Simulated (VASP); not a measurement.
**CdO (strained wurtzite): a PBE single-point calculation in VASP**

INCAR

```
ISMEAR = -1
ENCUT = 520
EDIFF = 1E-7
LASPH = .TRUE.
LREAL = .FALSE.
NBANDS = 26
NSW = 0
LELF = .TRUE.
LWAVE = .FALSE.
NELM = 120
LCHARG = .TRUE.
ISIF = 2
GGA = PE
SIGMA = 0.02
PREC = Accurate
IBRION = -1
```

KPOINTS

```
KPOINTS created by Atomic Simulation Environment
0
Gamma
12 12 4
0 0 0
```

KPOINTS_OPT

```
special points
7
Reciprocal
0.0000000000 0.0000000000 0.0000000000 1
0.5000000000 0.0000000000 0.0000000000 1
0.3333333333 0.3333333333 0.0000000000 1
0.0000000000 0.0000000000 0.5000000000 1
0.5000000000 0.0000000000 0.5000000000 1
0.3333333333 0.3333333333 0.5000000000 1
0.0000000000 0.0000000000 -0.0383300000 1
```

POSCAR

```
Cd O
 1.0000000000000000
     3.7048206955177059    0.0000000000288675    0.0000000000000000
    -1.8524103477838529    3.2084688387702323    0.0000000000000000
     0.0000000000000000    0.0000000000000000    5.4204034414000004
 Cd  O
   2   2
Cartesian
 -0.0000000000166664  2.1389792258564433 -0.1059329398152995
  1.8524103477505194  1.0694896129426554  2.6042687808847003
 -0.0000000000166664  2.1389792258564433  2.1385842303402991
  1.8524103477505194  1.0694896129426554  4.8487859510402993
```

VASP ran with the recommended PBE PAW datasets (36 valence electrons in the cell).

Command

```
mpirun -np 1 vasp_std
```

From OUTCAR

```
k-points           NKPTS =     57   k-points in BZ     NKDIM =     57   number of bands    NBANDS=     26

   NELECT =      36.0000    total number of electrons

   dimension x,y,z NGX =    28 NGY =   28 NGZ =   40
   dimension x,y,z NGXF=    56 NGYF=   56 NGZF=   80

  energy-cutoff  :      520.00
  volume of cell :       64.43
      direct lattice vectors                 reciprocal lattice vectors
     3.704820696  0.000000000  0.000000000     0.269918596  0.155837574  0.000000000
    -1.852410348  3.208468839  0.000000000    -0.000000000  0.311675148  0.000000000
     0.000000000  0.000000000  5.420403441     0.000000000  0.000000000  0.184488113

 k-points in reciprocal lattice and weights: KPOINTS created by Atomic Simulation Env
   0.00000000  0.00000000  0.00000000       0.002
   0.08333333  0.00000000  0.00000000       0.010
   0.16666667  0.00000000  0.00000000       0.010
   0.25000000  0.00000000  0.00000000       0.010
   0.33333333  0.00000000  0.00000000       0.010
   0.41666667  0.00000000  0.00000000       0.010
   0.50000000  0.00000000  0.00000000       0.005
   0.08333333  0.08333333  0.00000000       0.010
   ...

 E-fermi :   0.4657

 k-point     1 :       0.0000    0.0000    0.0000
  band No.  band energies     occupation
      1     -16.4254      2.00000
      2     -16.0879      2.00000
      3      -6.5671      2.00000
      4      -6.5671      2.00000
      5      -6.4424      2.00000
      6      -6.4424      2.00000
      7      -6.2341      2.00000
      8      -5.8207      2.00000
      9      -5.8207      2.00000
     10      -5.4969      2.00000
     11      -5.4969      2.00000
     12      -5.2196      2.00000
     13      -3.3325      2.00000
     14      -0.1622      2.00000
     15      -0.1622      2.00000
     16       0.1505      2.00000
     17       0.3394      1.99640
     18       0.4552      1.25689
     19       0.4552      1.25687
     20       4.4691      0.00000
     21       7.6958      0.00000
     22      11.7207      0.00000
     23      11.7207      0.00000
     24      12.6075      0.00000
     25      12.6075      0.00000
     26      14.2794      0.00000

 k-point     2 :       0.0833    0.0000    0.0000
  band No.  band energies     occupation
      1     -16.4085      2.00000
      2     -16.0820      2.00000
      3      -6.5643      2.00000
      4      -6.5392      2.00000
      5      -6.4239      2.00000
      6      -6.4092      2.00000
      7      -6.2088      2.00000
      8      -5.8333      2.00000
      9      -5.8253      2.00000
     10      -5.5487      2.00000
     11      -5.4913      2.00000
     12      -5.1888      2.00000
     13      -3.2556      2.00000
     14      -0.3962      2.00000
     15      -0.2520      2.00000
     16      -0.2249      2.00000
     17       0.1477      2.00000
     18       0.3992      1.93058
     19       1.0673      0.00000
     20       4.6985      0.00000
     21       7.7123      0.00000
     22      10.9669      0.00000
     23      11.6922      0.00000
     24      12.2512      0.00000
     25      12.8070      0.00000
     26      14.7405      0.00000

 k-point     3 :       0.1667    0.0000    0.0000
  band No.  band energies     occupation
      1     -16.3617      2.00000
      2     -16.0670      2.00000
      3      -6.5425      2.00000
      4      -6.4658      2.00000
      5      -6.3658      2.00000
      6      -6.3150      2.00000
      7      -6.1432      2.00000
      8      -5.8665      2.00000
      9      -5.8305      2.00000
     10      -5.6434      2.00000
     11      -5.4777      2.00000
     12      -5.1446      2.00000
     13      -3.0474      2.00000
     14      -1.0244      2.00000
     15      -0.7267      2.00000
     16      -0.4956      2.00000
     17       0.0714      2.00000
     18       0.2426      1.99997
     19       1.8060      0.00000
     20       5.2794      0.00000
     21       7.7622      0.00000
     22       9.7635      0.00000
     23      11.4809      0.00000
     24      11.6939      0.00000
     25      13.2194      0.00000
     26      13.5477      0.00000

 k-point     4 :       0.2500    0.0000    0.0000
  band No.  band energies     occupation
      1     -16.2953      2.00000
      2     -16.0491      2.00000
      3      -6.4905      2.00000
      4      -6.3765      2.00000
      5      -6.2627      2.00000
      6      -6.1777      2.00000
      7      -6.0546      2.00000
      8      -5.9021      2.00000
      9      -5.8142      2.00000
     10      -5.7146      2.00000
     11      -5.4620      2.00000
     12      -5.1267      2.00000
     13      -2.7753      2.00000
     14      -1.7219      2.00000
     15      -1.2703      2.00000
     16      -0.8288      2.00000
     17      -0.0519      2.00000
     18       0.0209      2.00000
     19       2.6226      0.00000
     20       6.0072      0.00000
     21       7.8321      0.00000
     22       8.6620      0.00000
     23      10.7561      0.00000
     24      11.7737      0.00000
     25      12.3205      0.00000
     26      13.4945      0.00000

 k-point     5 :       0.3333    0.0000    0.0000
  band No.  band energies     occupation
      1     -16.2244      2.00000
      2     -16.0366      2.00000
      3      -6.4392      2.00000
      4      -6.3093      2.00000
      5      -6.1051      2.00000
      6      -6.0311      2.00000
      7      -5.9677      2.00000
      8      -5.9116      2.00000
      9      -5.7578      2.00000
     10      -5.7199      2.00000
     11      -5.4487      2.00000
     12      -5.1498      2.00000
     13      -2.6484      2.00000
     14      -2.2849      2.00000
     15      -1.7169      2.00000
     16      -1.1681      2.00000
     17      -0.2163      2.00000
     18      -0.2096      2.00000
     19       3.4929      0.00000
     20       6.6839      0.00000
     21       7.5315      0.00000
     22       8.0866      0.00000
     23      10.2595      0.00000
     24      11.3472      0.00000
     25      11.8942      0.00000
     26      13.4776      0.00000

 k-point     6 :       0.4167    0.0000    0.0000
  band No.  band energies     occupation
      1     -16.1662      2.00000
      2     -16.0342      2.00000
      3      -6.4217      2.00000
      4      -6.2779      2.00000
      5      -5.9760      2.00000
      6      -5.9195      2.00000
      7      -5.8978      2.00000
      8      -5.8535      2.00000
      9      -5.6819      2.00000
     10      -5.6311      2.00000
     11      -5.4402      2.00000
     12      -5.2349      2.00000
     13      -2.9592      2.00000
     14      -2.5526      2.00000
     15      -1.7720      2.00000
     16      -1.4242      2.00000
     17      -0.3854      2.00000
     18      -0.3844      2.00000
     19       4.3438      0.00000
     20       6.7048      0.00000
     21       7.1498      0.00000
     22       8.1338      0.00000
     23       9.9718      0.00000
     24      10.8023      0.00000
     25      11.9984      0.00000
     26      13.3728      0.00000

 k-point     7 :       0.5000    0.0000    0.0000
  band No.  band energies     occupation
      1     -16.1417      2.00000
      2     -16.0366      2.00000
      3      -6.4208      2.00000
      4      -6.2702      2.00000
      5      -5.9638      2.00000
      6      -5.8873      2.00000
      7      -5.8783      2.00000
      8      -5.7530      2.00000
      9      -5.6454      2.00000
     10      -5.5142      2.00000
     11      -5.4375      2.00000
     12      -5.3499      2.00000
     13      -3.1150      2.00000
     14      -2.6970      2.00000
     15      -1.7001      2.00000
     16      -1.5204      2.00000
     17      -0.4669      2.00000
     18      -0.4498      2.00000
     19       4.8412      0.00000
     20       6.2144      0.00000
     21       7.3169      0.00000
     22       8.1583      0.00000
     23       9.8445      0.00000
     24      10.6798      0.00000
     25      12.0393      0.00000
     26      13.3259      0.00000

 k-point     8 :       0.0833    0.0833    0.0000
  band No.  band energies     occupation
      1     -16.3766      2.00000
      2     -16.0716      2.00000
      3      -6.5501      2.00000
      4      -6.4900      2.00000
      5      -6.3862      2.00000
      6      -6.3443      2.00000
      7      -6.1641      2.00000
      8      -5.8527      2.00000
      9      -5.8333      2.00000
     10      -5.6186      2.00000
     11      -5.4818      2.00000
     12      -5.1546      2.00000
     13      -3.1130      2.00000
     14      -0.7514      2.00000
     15      -0.7159      2.00000
     16      -0.3753      2.00000
     17       0.0987      2.00000
     18       0.2794      1.99982
     19       1.6051      0.00000
     20       5.1033      0.00000
     21       7.7469      0.00000
     22      10.1573      0.00000
     23      11.1907      0.00000
     24      12.3033      0.00000
     25      12.8734      0.00000
     26      14.0898      0.00000

 ...

  Total        1.9674540      1.9674540      2.0083225     -0.0000000     -0.0000000      0.0000000
  in kB       48.9236155     48.9236155     49.9398690     -0.0000000     -0.0000000      0.0000000
  external PRESSURE =      49.2623667 kB  Pullay stress =       0.0000000 kB

 POSITION                                       TOTAL-FORCE (eV/Angst)
 -----------------------------------------------------------------------------------
     -0.00000      2.13898      5.31447         0.000000      0.000000     -0.021586
      1.85241      1.06949      2.60427        -0.000000     -0.000000     -0.021586
     -0.00000      2.13898      2.13858         0.000000     -0.000000      0.021586
      1.85241      1.06949      4.84879        -0.000000      0.000000      0.021586
 -----------------------------------------------------------------------------------
    total drift:                               -0.000000     -0.000000     -0.000002

  FREE ENERGIE OF THE ION-ELECTRON SYSTEM (eV)
  ---------------------------------------------------
  free  energy   TOTEN  =       -15.3672198411 eV

  energy  without entropy=      -15.3670441229  energy(sigma->0) =      -15.36713198
```

The gap between bands v and c is 0.00 eV, the least direct gap is 0.00 eV and the pressure is 4.9 GPa. The largest force is 0.02 eV/Å.

Band v is the last that the valence electrons fill when counted band by band, and c is the next.

The run took about 92 s on one core of a shared host (Intel Xeon Platinum 8488C) and held 0.27 GiB at most.
